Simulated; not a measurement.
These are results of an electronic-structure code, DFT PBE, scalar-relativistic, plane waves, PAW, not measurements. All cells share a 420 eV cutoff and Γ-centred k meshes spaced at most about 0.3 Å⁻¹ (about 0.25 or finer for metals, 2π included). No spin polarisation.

All energies are static (0 K, no zero-point motion).

Question: Which of these relaxed structures of GaB₃As₄ is the lowest in energy?
1.

```cif
data_structure
_symmetry_space_group_name_H-M 'P3m1'
_symmetry_Int_Tables_number 156
_cell_length_a 3.5277
_cell_length_b 3.5277
_cell_length_c 11.9032
_cell_angle_alpha 90.000
_cell_angle_beta 90.000
_cell_angle_gamma 120.000
_cell_volume 128.29
loop_
_atom_site_label
_atom_site_type_symbol
_atom_site_symmetry_multiplicity
_atom_site_Wyckoff_symbol
_atom_site_fract_x
_atom_site_fract_y
_atom_site_fract_z
_atom_site_occupancy
Ga1 Ga 1 a 0.00000 0.00000 0.25422 1
B1 B 1 c 0.66667 0.33333 0.51672 1
B2 B 1 c 0.66667 0.33333 0.98444 1
B3 B 1 a 0.00000 0.00000 0.75094 1
As1 As 1 c 0.66667 0.33333 0.15955 1
As2 As 1 c 0.66667 0.33333 0.69395 1
As3 As 1 a 0.00000 0.00000 0.46035 1
As4 As 1 a 0.00000 0.00000 0.92783 1
```

2.

```cif
data_structure
_symmetry_space_group_name_H-M 'I-42m'
_symmetry_Int_Tables_number 121
_cell_length_a 5.0525
_cell_length_b 5.0525
_cell_length_c 10.0369
_cell_angle_alpha 90.000
_cell_angle_beta 90.000
_cell_angle_gamma 90.000
_cell_volume 256.22
loop_
_atom_site_label
_atom_site_type_symbol
_atom_site_symmetry_multiplicity
_atom_site_Wyckoff_symbol
_atom_site_fract_x
_atom_site_fract_y
_atom_site_fract_z
_atom_site_occupancy
Ga1 Ga 2 b 0.50000 0.50000 0.00000 1
B1 B 2 a 0.00000 0.00000 0.00000 1
B2 B 4 d 0.50000 0.00000 0.25000 1
As1 As 8 i 0.27465 0.27465 0.36651 1
```

Answer: 2. The other, cell 1, lies 49 meV/atom higher. Forms: cell 2 I-42m; cell 1 P3m1. Counting As atoms around B and Ga (those within 1.25 times the shortest such distance or 1.15 times the sum of covalent radii): cell 2 has Ga 4, B 4; cell 1 has Ga 4, B 4. Both come from invented guesses.

Cells relaxed within their symmetry can be saddle points. Some candidate types were left out of the draw beforehand, so a known form may be missing.
